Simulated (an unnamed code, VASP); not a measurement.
## CaB: VASP beside the unnamed code

```
CELL_PARAMETERS angstrom
3.62823 0.00000 0.00000
-1.81412 3.14214 0.00000
0.00000 0.00000 3.64424
ATOMIC_POSITIONS crystal
Ca 0.66667 0.33333 0.50000
B 0.33333 0.66667 0.00000
```

Alike in both runs: task relaxation of cell and atoms; functional PBE; k mesh 18 × 18 × 16; occupations gaussian, width 0.1 eV; no spin polarisation.

|  | VASP | unnamed code |
| --- | --- | --- |
| version | VASP 6.6.1 | unnamed code |
| potentials or method | VASP PAW PBE potentials, release 64 (Ca_sv, B) | scalar-relativistic, plane waves, PAW |
| plane-wave cutoff (eV) | 600 | 420 |
| valence electrons in the cell | 13 | 13 |

```csv
,VASP,unnamed code,unnamed code less VASP
"gap on the k mesh at the Fermi level, each at its own relaxed structure (eV)",none,none,-
relaxed volume (Å³/atom),20.92,20.86,-0.061
relaxed cell length with the largest relative difference (Å),3.683,3.679,-0.0037
energy change over the relaxation (meV/atom),-3,-3,0.0
```

A gap of «none» marks a metal or a gap that the smearing closes.

Run times:

|  | VASP | unnamed code |
| --- | --- | --- |
| wall time | not given | 57 s |
| run on | 1 core | 1 thread |
| processor | AMD EPYC 7R43 (Zen 3) | Arm Neoverse V2 |
| launch command | `mpirun -np 1 vasp_std > vasp.out` | `dft run input.yaml --threads 1 --pin off --max-ram 2048MiB --backend cpu --events-out ev --progress --plain --runs-dir out` |

Each time is that of a single run on a shared host, so it is rough. The unnamed code's time covers its whole relaxation, of 4 steps. The unnamed code was a development build. These times show the scale of the cost.
